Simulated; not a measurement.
**Calculated core-electron binding energies for Rb2CO3**

Cell: an entry of the Crystallography Open Database (COD) whose atoms were relaxed with PBE, the cell held; a hole's nearest image is 5.9 Å away.

```cif
data_Rb2CO3
_symmetry_space_group_name_H-M 'P2_1/c'
_symmetry_Int_Tables_number 14
_cell_length_a 5.8745
_cell_length_b 10.1290
_cell_length_c 7.3073
_cell_angle_alpha 90.000
_cell_angle_beta 97.292
_cell_angle_gamma 90.000
loop_
_atom_site_label
_atom_site_type_symbol
_atom_site_symmetry_multiplicity
_atom_site_Wyckoff_symbol
_atom_site_fract_x
_atom_site_fract_y
_atom_site_fract_z
Rb1 Rb 4 e 0.2612 0.7705 0.5284
Rb5 Rb 4 e 0.2414 0.4178 0.6966
C9 C 4 e 0.2475 0.4173 0.2547
O13 O 4 e 0.0653 0.3484 0.2752
O17 O 4 e 0.2619 0.5389 0.3135
O21 O 4 e 0.4143 0.3651 0.1791
```

One atom of each set is listed.

The numbers come from a DFT calculation (PBE, plane waves and PAW, scalar-relativistic, 420 eV cutoff, Γ-centred 3×2×3 k-points, fixed occupations).

Each value is a total-energy difference between the cell with one core hole and the ground state (ΔSCF), counted from the top of the valence band. The valence electrons get no spin in the cell with the hole, so they can't polarise against the unpaired core electron; that puts absolute values high, by some tenths of an eV and in some cases by about 1 eV. The periodic images are corrected with the calculated ε∞ = 2.54, 2.53, 2.24.

(1) Give the Rb 3d, C 1s, O 1s lines of each distinct site.

The program doubts some values: the potential far from the hole hasn't levelled off; the cell is too small to check the potential alignment. Shifts between sites are good to a few tenths of an eV; absolute PBE values can be off by an eV or more, and the 3d and 4f lines of heavy atoms by several eV. Multiplets, satellites and widths aren't calculated.

The run took 10 min of wall time (10 min of CPU time) and 0.8 GiB at its peak, on 1 thread of Arm Neoverse V1 (aarch64; 8 cores open to the job, memory cap 3.0 GiB, no GPU), a shared host with a load of 1.3 a core.

Results:

(1) 

```json
{"line": "Rb 3d", "atom": "1", "first shell": "6 O at 2.75–3.01 Å", "E_B (eV)": "108.6", "shift from the lowest of its kind (eV)": "0.00", "j = l + ½ / j = l − ½ (eV)": "108.0 / 109.5"}
{"line": "Rb 3d", "atom": "5", "first shell": "9 O at 2.96–3.58 Å; also 5 C at 3.23–4.07 Å, 6 Rb at 3.65–4.06 Å, 1 O at 4.07 Å", "E_B (eV)": "108.7", "shift from the lowest of its kind (eV)": "0.08", "j = l + ½ / j = l − ½ (eV)": "108.1 / 109.6"}
{"line": "C 1s", "atom": "9", "first shell": "3 O at 1.30 Å", "E_B (eV)": "287.2", "shift from the lowest of its kind (eV)": "–", "j = l + ½ / j = l − ½ (eV)": "–"}
{"line": "O 1s", "atom": "13", "first shell": "1 C at 1.30 Å; also 5 Rb at 2.81–3.20 Å", "E_B (eV)": "529.5", "shift from the lowest of its kind (eV)": "0.05", "j = l + ½ / j = l − ½ (eV)": "–"}
{"line": "O 1s", "atom": "17", "first shell": "1 C at 1.30 Å; also 5 Rb at 2.82–3.07 Å", "E_B (eV)": "529.4", "shift from the lowest of its kind (eV)": "0.00", "j = l + ½ / j = l − ½ (eV)": "–"}
{"line": "O 1s", "atom": "21", "first shell": "1 C at 1.30 Å; also 4 Rb at 2.75–3.05 Å", "E_B (eV)": "529.5", "shift from the lowest of its kind (eV)": "0.04", "j = l + ½ / j = l − ½ (eV)": "–"}
```

For p, d and f shells E_B is the weighted mean of the two lines, whose splitting comes from the free atom's Dirac orbitals.
